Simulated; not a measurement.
# LaTl3 (Pm-3m): the equilibrium volume

At what volume is LaTl3 (Pm-3m) free of pressure? This structure was made by substitution into a known type, so it needn't be the compound's stable form.

Program: an electronic-structure code. Level of theory: DFT PBE, scalar-relativistic, plane waves, PAW. These are calculated values, not measurements.

## Step 1: The system as given

Symmetry: Pm-3m, No. 221, cubic system. Conventional cell: a = 4.815 Å, b = 4.815 Å, c = 4.815 Å, α = 90.00°, β = 90.00°, γ = 90.00°. La (site symmetry m-3m) is surrounded by 12 Tl at 3.40 Å. Tl (site symmetry 4/mmm) has 4 La at 3.40 Å and 8 Tl at 3.40 Å in its first shell of neighbours.

Coordinates:

```cif
data_structure
_symmetry_space_group_name_H-M 'Pm-3m'
_symmetry_Int_Tables_number 221
_cell_length_a 4.8149
_cell_length_b 4.8149
_cell_length_c 4.8149
_cell_angle_alpha 90.000
_cell_angle_beta 90.000
_cell_angle_gamma 90.000
_cell_volume 111.63
loop_
_atom_site_label
_atom_site_type_symbol
_atom_site_symmetry_multiplicity
_atom_site_Wyckoff_symbol
_atom_site_fract_x
_atom_site_fract_y
_atom_site_fract_z
_atom_site_occupancy
La1 La 1 a 0.00000 0.00000 0.00000 1
Tl1 Tl 3 c 0.00000 0.50000 0.50000 1
```

## Step 2: The first run (PBE, 4×4×4 mesh)

Input file input.yaml:

```yaml
crystal:
  lattice:
    - [4.81494227, 0.0, 0.0]
    - [0.0, 4.81494227, 0.0]
    - [0.0, 0.0, 4.81494227]
  atoms:
    - { symbol: La, position: [0.0, 0.0, 0.0] }
    - { symbol: Tl, position: [0.0, 0.5, 0.5] }
    - { symbol: Tl, position: [0.5, 0.5, 0.0] }
    - { symbol: Tl, position: [0.5, 0.0, 0.5] }
basis:
  ecutwfc: 420
kpoints:
  mp_grid: { grid: [4, 4, 4] }
hamiltonian:
  xc: pbe
scf:
  occupations: { method: gaussian, width: 0.1 }
output:
  forces: true
  stress: true
  eigenvalues: true
```

Started as:

```bash
dft run input.yaml --threads 8 --pin off --max-ram 14336MiB --backend cpu --events-out ev --progress --plain --runs-dir out
```

What it wrote, cut to the lines that bear on the results:

```text
Warning: RAYON_NUM_THREADS=8 ignored (pool sized by the plan → 8); use --threads N
[...]
Pseudopotentials: kind: paw
Pseudopotential: La, paw, valence charge 11, recommended cutoff 420 eV (normal), La.paw
Pseudopotential: Tl, paw, valence charge 13, recommended cutoff 420 eV (normal), Tl.paw
Functional definition: PBE
[...]
Crystal: 4 atoms, lattice volume = 111.628 Å³
Basis set: ecut = 420 eV, 2109 PW (Γ), exchange–correlation on 72×72×72 points (8 copies of the dense FFT grid, shifted against one another)
Bands: 30, of which v1, the nominal top of the filled ones, is band 25 counted from 1 (24 counted from 0)
Symmetry: 48 space group operations
Space group: Pm-3m (ITA 221), of the structure as read, at distance tolerance 4.8e-5 Å
k-points: 10 of 64
[...]
SCF iter   1: F=—  HF=-40583.972844 eV  |F-HF|=—  |Δ(HF+E_count)|=         —  Δρ=1.42e-3  dr2=2.60e-3  ethr=1.77e-3  ⟨swp⟩=4.4  Hψ=1203  notcnv=0
[...]
SCF iter   6: F=-40583.971095 eV  HF=-40583.971095 eV  |F-HF|=2.72e-8  |Δ(HF+E_count)|=   2.63e-7  Δρ=5.29e-6  dr2=3.91e-8  ethr=2.00e-10  ⟨swp⟩=6.5  Hψ=1345  notcnv=0
[...]
SCF converged after 6 iterations
Free energy (F): -40583.971095 eV
[...]
E sigma→0 (E₀):  -40583.962986 eV
Entropy (-TS):   -0.016218 eV (-4.054 meV/atom)
Fermi energy:    11.999546 eV
[...]
--- Forces (eV/Å), atoms counted from 1 ---
  atom   1  La    -0.00000000     0.00000000     0.00000000
  atom   2  Tl     0.00000000    -0.00000000    -0.00000000
  atom   3  Tl    -0.00000000    -0.00000000     0.00000000
  atom   4  Tl     0.00000000    -0.00000000     0.00000000
[...]
--- Stress (GPa, compression-positive) ---
        2.930572       0.000000       0.000000
        0.000000       2.930572       0.000000
        0.000000       0.000000       2.930572
  P = ⅓ Tr σ = 2.9306 GPa (29.306 kbar)
--- Band table (eV; the first three rows and the last of 10) ---
[...]
```

It took 0.6 s on 8 threads of Arm Neoverse V1, shared host; peak memory 0.47 GiB.

This gives: volume 27.907 Å³/atom, pressure 2.93 GPa, a metal on this mesh.

## Step 3: Relaxing cell and atoms

input.yaml: that of step 2 with these lines changed.

```diff
@@ -13,3 +13,3 @@
 kpoints:
-  mp_grid: { grid: [4, 4, 4] }
+  mp_grid: { grid: [6, 6, 6] }
 hamiltonian:
@@ -17,3 +17,3 @@
 scf:
-  occupations: { method: gaussian, width: 0.1 }
+  occupations: { method: gaussian, width: 0.05 }
 output:
@@ -22 +22,10 @@
   eigenvalues: true
+  write_density: true
+  write_potential: true
+  elf: true
+  volumetric_format: npy
+relax:
+  adjacent_minimum: "off"
+  f_tol: 0.005
+  max_steps: 80
+  cell: { stress_tol: 0.05 }
```

Started as:

```bash
dft run input.yaml --threads 8 --pin off --max-ram 14336MiB --backend cpu --events-out ev --progress --plain --runs-dir out
```

What it wrote:

```text
Warning: RAYON_NUM_THREADS=8 ignored (pool sized by the plan → 8); use --threads N
Engine: dft, aarch64-unknown-linux-gnu
[... 4 set-up lines as earlier in the session ...]
  parameter kappa = 0.804
  parameter beta = 0.06672455060314922
  exchange = pbe_x(kappa = kappa, mu = beta*pi^2/3)
  correlation = pbe_c(beta = beta)
Crystal: 4 atoms, lattice volume = 111.628 Å³
Basis set: ecut = 420 eV, 2109 PW (Γ), exchange–correlation on 72×72×72 points (8 copies of the dense FFT grid, shifted against one another)
Bands: 30, of which v1, the nominal top of the filled ones, is band 25 counted from 1 (24 counted from 0)
[... 2 set-up lines as earlier in the session ...]
k-points: 20 of 216
Non-local potential: La, projectors of the file, l = 0: 3, l = 1: 2, l = 2: 2, l = 3: 3
Non-local potential: Tl, projectors of the file, l = 0: 2, l = 1: 2, l = 2: 2, l = 3: 1
PAW form: soft (Blöchl's): semilocal exchange-correlation on the pseudo side does not see the compensation charge
PAW one-centre angular grid: La, 590 points (default); XC on 64 Gauss nodes
PAW one-centre angular grid: Tl, 590 points (default); XC on 64 Gauss nodes
Initial density: superposition of atomic densities (neutral atoms: chi_scale 0, normalization atom), corrected by the library's trained network
Initial wavefunctions: pseudopotential atomic-orbital guess
Functional: x = pbe(κ = 0.804, μ = 0.2195149727645171), c = pbe(β = 0.06672455060314922)
SCF iter   1: F=—  HF=-40583.942077 eV  |F-HF|=—  |Δ(HF+E_count)|=         —  Δρ=1.56e-3  dr2=6.96e-3  ethr=1.77e-3  ⟨swp⟩=4.8  Hψ=2451  notcnv=0
preconditioner: auto → Resta (q_TF=auto, 2.386 Å⁻¹)  ε∞=5.5  [insulator: Δε(μ)=0.122 eV  Ē_g=11.420 eV  σ=0.050 eV  W_gap=0.58  n_scr=26 (ndim 8)  ℏωp=24.3 eV  f_vac=0.000  D(μ)=1.86/eV (n_scr^D=6)  ε∞_Penn≈5.5]
SCF iter   2: F=—  HF=-40583.939668 eV  |F-HF|=—  |Δ(HF+E_count)|=   2.41e-3  Δρ=8.48e-4  dr2=1.82e-3  ethr=1.39e-5  ⟨swp⟩=2.3  Hψ=1276  notcnv=0  defer=14
SCF iter   3: F=—  HF=-40583.939377 eV  |F-HF|=—  |Δ(HF+E_count)|=   2.91e-4  Δρ=2.30e-4  dr2=1.17e-4  ethr=3.64e-6  ⟨swp⟩=2.0  Hψ=764  notcnv=0  defer=14
SCF iter   4: F=—  HF=-40583.939364 eV  |F-HF|=—  |Δ(HF+E_count)|=   1.24e-5  Δρ=4.90e-5  dr2=3.04e-6  ethr=2.34e-7  ⟨swp⟩=2.0  Hψ=804  notcnv=0  defer=14
SCF iter   5: F=—  HF=-40583.939337 eV  |F-HF|=—  |Δ(HF+E_count)|=   2.71e-5  Δρ=1.25e-5  dr2=1.65e-7  ethr=6.09e-9  ⟨swp⟩=2.0  Hψ=1008  notcnv=0  defer=14
SCF iter   6: F=-40583.939337 eV  HF=-40583.939337 eV  |F-HF|=3.84e-9  |Δ(HF+E_count)|=   1.26e-9  Δρ=2.31e-6  dr2=3.59e-9  ethr=2.00e-10  ⟨swp⟩=11.2  Hψ=4288  notcnv=0
SCF 1 converged in 6 iterations: F = -40583.939337 eV  dr2 = 3.59e-9
relax step   1: F+E_penalty+E_count = -40583.93933725 eV  Δ(F+E_penalty+E_count) = +0.000e0 eV  max|allowed force component| = 5.706e-29 eV/Å  Δτ_max = 0.0000 Å  P = +2.821 GPa  Ω = 111.628 Å³  (6 SCF iters, dr2 threshold 1.00e-7 eV, accepted)
Crystal: 4 atoms, lattice volume = 119.986 Å³
Basis set: ecut = 420 eV, 2325 PW (Γ), exchange–correlation on 72×72×72 points (8 copies of the dense FFT grid, shifted against one another)
Initial density: handed on by an earlier stage of this run
Initial wavefunctions: those handed on with the density
iter 1 solved again at ethr=1.32e-4 eV; its pass at ethr=3.10e-3 eV (dr2=6.61e-2 eV) is discarded
SCF iter   1: F=—  HF=-40584.005609 eV  |F-HF|=—  |Δ(HF+E_count)|=         —  Δρ=3.74e-3  dr2=6.58e-2  ethr=1.32e-4  ⟨swp⟩=2.0  Hψ=3705  notcnv=0
preconditioner: auto → Resta (q_TF=auto, 2.358 Å⁻¹)  ε∞=5.2  [insulator: Δε(μ)=0.207 eV  Ē_g=11.441 eV  σ=0.050 eV  W_gap=0.62  n_scr=26 (ndim 8)  ℏωp=23.5 eV  f_vac=0.000  D(μ)=2.07/eV (n_scr^D=6)  ε∞_Penn≈5.2]
SCF iter   2: F=—  HF=-40583.988900 eV  |F-HF|=—  |Δ(HF+E_count)|=   1.67e-2  Δρ=1.82e-3  dr2=1.16e-2  ethr=1.32e-4  ⟨swp⟩=3.4  Hψ=874  notcnv=0
SCF iter   3: F=—  HF=-40583.985394 eV  |F-HF|=—  |Δ(HF+E_count)|=   3.51e-3  Δρ=4.58e-4  dr2=4.43e-4  ethr=2.32e-5  ⟨swp⟩=2.1  Hψ=838  notcnv=0
SCF iter   4: F=—  HF=-40583.985304 eV  |F-HF|=—  |Δ(HF+E_count)|=   8.93e-5  Δρ=1.13e-4  dr2=1.36e-5  ethr=8.87e-7  ⟨swp⟩=2.0  Hψ=1105  notcnv=0
SCF iter   5: F=—  HF=-40583.985321 eV  |F-HF|=—  |Δ(HF+E_count)|=   1.70e-5  Δρ=2.15e-5  dr2=8.97e-7  ethr=2.71e-8  ⟨swp⟩=2.0  Hψ=724  notcnv=0
SCF iter   6: F=-40583.985321 eV  HF=-40583.985322 eV  |F-HF|=4.58e-8  |Δ(HF+E_count)|=   1.21e-7  Δρ=8.13e-6  dr2=1.24e-7  ethr=8.00e-10  ⟨swp⟩=11.7  Hψ=5203  notcnv=0
SCF 2 converged in 6 iterations: F = -40583.985321 eV  dr2 = 1.24e-7
  Residual-converged pass: ⟨swp⟩=1.1  Hψ=682  notcnv=0  max |occ|·‖R‖ = 7.0e-9 eV (tolerance 1.0e-8 eV)  dr2=1.24e-7  dr2_onsite=2.27e-8  max |Δocc| = 5.2e-10
relax step   2: F+E_penalty+E_count = -40583.98532149 eV  Δ(F+E_penalty+E_count) = -4.598e-2 eV  max|allowed force component| = 3.698e-30 eV/Å  Δτ_max = 0.0000 Å  P = -0.729 GPa  Ω = 119.986 Å³  energy of the carried Pulay correction = -1.885e-3 eV  (6 SCF iters, dr2 threshold 4.00e-7 eV, accepted)
Crystal: 4 atoms, lattice volume = 118.169 Å³
iter 1 solved again at ethr=5.32e-6 eV; its pass at ethr=3.10e-3 eV (dr2=2.66e-3 eV) is discarded
SCF iter   1: F=—  HF=-40583.991171 eV  |F-HF|=—  |Δ(HF+E_count)|=         —  Δρ=7.61e-4  dr2=2.63e-3  ethr=5.32e-6  ⟨swp⟩=2.0  Hψ=3609  notcnv=0
preconditioner: auto → Resta (q_TF=auto, 2.364 Å⁻¹)  ε∞=5.4  [insulator: Δε(μ)=0.194 eV  Ē_g=11.269 eV  σ=0.050 eV  W_gap=0.60  n_scr=26 (ndim 8)  ℏωp=23.7 eV  f_vac=0.000  D(μ)=1.97/eV (n_scr^D=6)  ε∞_Penn≈5.4]
SCF iter   2: F=—  HF=-40583.990509 eV  |F-HF|=—  |Δ(HF+E_count)|=   6.62e-4  Δρ=3.71e-4  dr2=4.53e-4  ethr=5.25e-6  ⟨swp⟩=2.0  Hψ=750  notcnv=0
SCF iter   3: F=—  HF=-40583.990369 eV  |F-HF|=—  |Δ(HF+E_count)|=   1.39e-4  Δρ=9.45e-5  dr2=2.04e-5  ethr=9.07e-7  ⟨swp⟩=2.0  Hψ=738  notcnv=0
SCF iter   4: F=—  HF=-40583.990372 eV  |F-HF|=—  |Δ(HF+E_count)|=   2.59e-6  Δρ=2.24e-5  dr2=5.23e-7  ethr=4.08e-8  ⟨swp⟩=2.7  Hψ=1010  notcnv=0
SCF iter   5: F=-40583.990372 eV  HF=-40583.990372 eV  |F-HF|=1.20e-8  |Δ(HF+E_count)|=   2.16e-7  Δρ=3.92e-6  dr2=2.56e-8  ethr=8.00e-10  ⟨swp⟩=10.4  Hψ=4517  notcnv=0
SCF 3 converged in 5 iterations: F = -40583.990372 eV  dr2 = 2.56e-8
relax step   3: F+E_penalty+E_count = -40583.99037218 eV  Δ(F+E_penalty+E_count) = -5.051e-3 eV  max|allowed force component| = 6.462e-29 eV/Å  Δτ_max = 0.0000 Å  P = -0.083 GPa  Ω = 118.169 Å³  energy of the carried Pulay correction = -1.495e-3 eV  (5 SCF iters, dr2 threshold 4.00e-7 eV, accepted)
Crystal: 4 atoms, lattice volume = 117.940 Å³
iter 1 solved again at ethr=7.68e-8 eV; its pass at ethr=3.10e-3 eV (dr2=3.84e-5 eV) is discarded
SCF iter   1: F=—  HF=-40583.990492 eV  |F-HF|=—  |Δ(HF+E_count)|=         —  Δρ=9.81e-5  dr2=4.42e-5  ethr=7.68e-8  ⟨swp⟩=2.0  Hψ=3524  notcnv=0
preconditioner: auto → Resta (q_TF=auto, 2.365 Å⁻¹)  ε∞=5.4  [insulator: Δε(μ)=0.199 eV  Ē_g=11.306 eV  σ=0.050 eV  W_gap=0.61  n_scr=26 (ndim 8)  ℏωp=23.7 eV  f_vac=0.000  D(μ)=1.97/eV (n_scr^D=6)  ε∞_Penn≈5.4]
SCF iter   2: F=—  HF=-40583.990488 eV  |F-HF|=—  |Δ(HF+E_count)|=   4.35e-6  Δρ=4.80e-5  dr2=7.62e-6  ethr=7.68e-8  ⟨swp⟩=2.0  Hψ=720  notcnv=0
SCF iter   3: F=—  HF=-40583.990480 eV  |F-HF|=—  |Δ(HF+E_count)|=   8.00e-6  Δρ=1.24e-5  dr2=4.23e-7  ethr=1.52e-8  ⟨swp⟩=2.0  Hψ=723  notcnv=0
SCF iter   4: F=-40583.990480 eV  HF=-40583.990480 eV  |F-HF|=4.63e-9  |Δ(HF+E_count)|=   1.03e-7  Δρ=3.21e-6  dr2=1.28e-8  ethr=3.45e-11  ⟨swp⟩=7.1  Hψ=4226  notcnv=0
SCF 4 converged in 4 iterations: F = -40583.990480 eV  dr2 = 1.28e-8
relax step   4: F+E_penalty+E_count = -40583.99047971 eV  Δ(F+E_penalty+E_count) = -1.075e-4 eV  max|allowed force component| = 1.364e-29 eV/Å  Δτ_max = 0.0000 Å  P = +0.003 GPa  Ω = 117.940 Å³  energy of the carried Pulay correction = -1.444e-3 eV  (4 SCF iters, dr2 threshold 1.72e-8 eV, accepted)
Initial wavefunctions: pseudopotential atomic-orbital guess (no wavefunctions were taken with the density)
iter 1 solved again at ethr=4.76e-8 eV; its pass at ethr=3.10e-3 eV (dr2=2.38e-5 eV) is discarded
SCF iter   1: F=—  HF=-40583.991877 eV  |F-HF|=—  |Δ(HF+E_count)|=         —  Δρ=8.72e-5  dr2=1.65e-6  ethr=4.76e-8  ⟨swp⟩=3.6  Hψ=4129  notcnv=0
preconditioner: auto → Resta (q_TF=auto, 2.365 Å⁻¹)  ε∞=5.4  [insulator: Δε(μ)=0.199 eV  Ē_g=11.310 eV  σ=0.050 eV  W_gap=0.61  n_scr=26 (ndim 8)  ℏωp=23.7 eV  f_vac=0.000  D(μ)=1.97/eV (n_scr^D=6)  ε∞_Penn≈5.4]
SCF iter   2: F=—  HF=-40583.991888 eV  |F-HF|=—  |Δ(HF+E_count)|=   1.14e-5  Δρ=4.36e-5  dr2=3.17e-7  ethr=3.30e-9  ⟨swp⟩=2.0  Hψ=906  notcnv=0
SCF iter   3: F=—  HF=-40583.991890 eV  |F-HF|=—  |Δ(HF+E_count)|=   2.30e-6  Δρ=8.75e-6  dr2=1.81e-8  ethr=6.34e-10  ⟨swp⟩=2.0  Hψ=1021  notcnv=0
SCF iter   4: F=—  HF=-40583.991890 eV  |F-HF|=—  |Δ(HF+E_count)|=   7.81e-8  Δρ=6.20e-7  dr2=4.84e-10  ethr=3.61e-11  ⟨swp⟩=2.8  Hψ=1086  notcnv=0
SCF iter   5: F=—  HF=-40583.991890 eV  |F-HF|=—  |Δ(HF+E_count)|=  7.28e-11  Δρ=1.69e-7  dr2=6.72e-11  ethr=1.00e-12  ⟨swp⟩=6.8  Hψ=3378  notcnv=0
SCF iter   6: F=-40583.991890 eV  HF=-40583.991890 eV  |F-HF|=2.18e-11  |Δ(HF+E_count)|=  4.37e-11  Δρ=5.78e-8  dr2=7.49e-12  ethr=1.00e-12  ⟨swp⟩=5.5  Hψ=2625  notcnv=0
SCF 5 converged in 6 iterations: F = -40583.991890 eV  dr2 = 7.49e-12
relax step   5: F+E_penalty+E_count = -40583.99189041 eV  Δ(F+E_penalty+E_count) = -1.411e-3 eV  max|allowed force component| = 2.215e-29 eV/Å  Δτ_max = 0.0000 Å  P = -0.000 GPa  Ω = 117.940 Å³  stress off target by 2.77e-4 GPa  SCF on the basis re-selected at this cell (its energy is not comparable with the rows above)  (6 SCF iters)
basis re-selected at this cell: Δ(F+E_penalty+E_count) = -1.411e-3 eV, ΔP = -0.003 GPa vs the last step (what re-selecting the basis moved, of the pressure what is left beyond the Pulay correction that the steps carried, after the strain that the cell walked since its last selection, with what the two solves' SCF thresholds leave and, on support functions, any second-order correction that the steps lacked; it is no measure of the basis error at this ecutwfc). This SCF's stress stands 2.77e-4 GPa from its target on what of the cell is left free (relax.cell.stress_tol is 5.00e-2 GPa) and its largest allowed force component is 2.22e-29 eV/Å (relax.f_tol is 5.00e-3 eV/Å): within both
SCF converged after 6 iterations
Free energy (F): -40583.991890 eV
Harris-Foulkes:  -40583.991890 eV  (|F-HF|=2.18e-11)
Internal energy: -40583.989423 eV  (E = F + TS)
E sigma→0 (E₀):  -40583.990657 eV
Entropy (-TS):   -0.002467 eV (-0.617 meV/atom)
Fermi energy:    11.082123 eV
--- Per-component energies (eV) ---
  E_band       = 4.836631
  E_kinetic    = 1194.989351
  E_local      = -2954.322107  (includes V_loc(G=0)·N_el)
  E_nonlocal   = 1045.338235
  E_hartree    = 1089.579785
  E_xc         = -830.616913
  E_vxc        = -573.426803  (∫ρ·V_xc dr)
  E_paw        = -35912.004475  (= ΣΔE_a)
  E_vpaw       = -886.901757  (= ΣTr[D̂ρ^β])
  E_aug_tail   = 0.000101  (compensation charges beyond the density's cutoff)
  E_ewald      = -4216.953400
  E_smearing   = -0.002467  (= −TS)
  E_closure    = 0.000000  (closes the sum)
  Σ components = -40583.991890   (vs F -40583.991890, Δ=0.00e0)
--- Forces (eV/Å), atoms counted from 1 ---
  atom   1  La     0.00000000     0.00000000    -0.00000000
  atom   2  Tl     0.00000000     0.00000000    -0.00000000
  atom   3  Tl     0.00000000     0.00000000    -0.00000000
  atom   4  Tl    -0.00000000    -0.00000000    -0.00000000
  max |Σ_I F_I| component: 7.13e-29 eV/Å
--- Stress (GPa, compression-positive) ---
       -0.000277      -0.000000      -0.000000
       -0.000000      -0.000277      -0.000000
       -0.000000      -0.000000      -0.000277
  P = ⅓ Tr σ = -0.0003 GPa (-0.003 kbar)
--- Band table (eV; the first three rows and the last of 20) ---
  k-point 0: bands = ["-21.9193", "-5.6170", "-5.6170", "-5.6170", "-0.6340", "-0.6340", "-0.6340", "-0.6262", "-0.4529", "-0.4529", "-0.2452", "-0.2452", "-0.2452", "-0.0821", "-0.0821", "0.0835", "0.1419", "0.1419", "0.1419", "1.9874", "6.9284", "6.9284", "10.2039", "10.2039", "10.2039", "12.3349", "12.3349", "12.3349", "12.7028", "12.9231"]
  k-point 1: bands = ["-21.9186", "-5.6495", "-5.6210", "-5.6210", "-0.6222", "-0.5883", "-0.5872", "-0.5872", "-0.4341", "-0.4170", "-0.2573", "-0.2307", "-0.2307", "-0.1071", "-0.0815", "0.0576", "0.0858", "0.0858", "0.1420", "2.2018", "6.2897", "7.0167", "10.1842", "10.1842", "10.6635", "11.8333", "12.2212", "12.2212", "12.7035", "12.8402"]
  k-point 2: bands = ["-21.9171", "-5.7128", "-5.6288", "-5.6288", "-0.5958", "-0.4937", "-0.4589", "-0.4589", "-0.3949", "-0.3271", "-0.2842", "-0.2049", "-0.2049", "-0.1799", "-0.0838", "-0.0577", "-0.0577", "-0.0082", "0.1420", "2.8099", "5.0764", "7.2328", "10.0727", "10.0727", "10.8188", "11.5991", "12.1629", "12.1629", "12.7050", "12.7849"]
  k-point 19: bands = ["-21.9125", "-5.6760", "-5.6760", "-5.6760", "-0.5086", "-0.5084", "-0.5084", "-0.5084", "-0.3939", "-0.3939", "-0.3939", "-0.1891", "-0.1891", "-0.1891", "-0.1769", "-0.1769", "0.0897", "0.0897", "0.0897", "5.2770", "5.2770", "5.2770", "8.2490", "9.8264", "9.8264", "9.8264", "12.6527", "12.6527", "12.6527", "12.7077"]
--- Relaxed structure (4 steps of the walk, 4 accepted, 1 SCFs on fresh bases) ---
  F+E_penalty+E_count = -40583.99189041 eV   max|allowed force component| = 2.215e-29 eV/Å   (the final SCF, on the basis selected at the relaxed cell)
  cell:  # Å, volume = 117.9396 Å³
    - [4.904031746766902, 1.2679038800549302e-33, 9.629649721936178e-34]
    - [1.6530898689323776e-33, 4.904031746766902, -1.6049416203226965e-35]
    - [1.0913603018194335e-33, 1.1234591342258874e-34, 4.904031746766902]
  atoms:
    - { symbol: La, position: [9.473672128902486e-47, 1.354133646222309e-36, 3.3332520523047124e-36] }
    - { symbol: Tl, position: [-1.0231343310232925e-46, 0.5, 0.5] }
    - { symbol: Tl, position: [0.5, 0.5, -4.9998780784556975e-36] }
    - { symbol: Tl, position: [0.5, -3.124923799344738e-37, 0.5] }
```

It took 4.4 s on 8 threads of Arm Neoverse V1, shared host; peak memory 0.56 GiB.

Relaxation path:

```
step  energy from step 1 (meV/atom)  largest force component (eV/Å)  pressure (GPa)  volume (Å³/atom)
   1                            0.0                           0.000            2.82            27.907
   2                          -11.5                           0.000           -0.73            29.996
   3                          -12.8                           0.000           -0.08            29.542
   4                          -12.8                           0.000            0.00            29.485
   5                          -13.1                           0.000            0.00            29.485
```

Step 1 is the start. Step 5 repeats the geometry before it on a plane-wave basis chosen anew for the final cell, which shifts the energy by -0.4 meV/atom.

Read off: volume 29.485 Å³/atom, pressure 0.00 GPa, metallic.

## Step 4: The cell, before and after

How the cell compares, before and after:

| cell as typed | before | after | change |
| --- | --- | --- | --- |
| a (Å) | 4.815 | 4.904 | +1.9 % |
| b (Å) | 4.815 | 4.904 | +1.9 % |
| c (Å) | 4.815 | 4.904 | +1.9 % |
| volume (Å³/atom) | 27.907 | 29.485 | +5.7 % |
| shortest distance (Å) | 3.405 | 3.468 | +1.9 % |
| space group | Pm-3m | Pm-3m | same |

## Step 5: What came out

| quantity | value |
| --- | --- |
| volume | 29.485 Å³/atom |
| pressure | 0.00 GPa |
| conventional cell | a = 4.904 Å, b = 4.904 Å, c = 4.904 Å, α = 90.00°, β = 90.00°, γ = 90.00° |
| gap on the mesh | none (metal) |

What this shows: Over the 2 runs shown the cell moved from 27.91 to 29.48 Å³/atom, a change of +5.7 %, where the pressure is zero within 0.01 GPa. Spin–orbit coupling is left out, though the cell holds Tl; in elements this heavy it can shift levels and gaps by tenths of an eV.
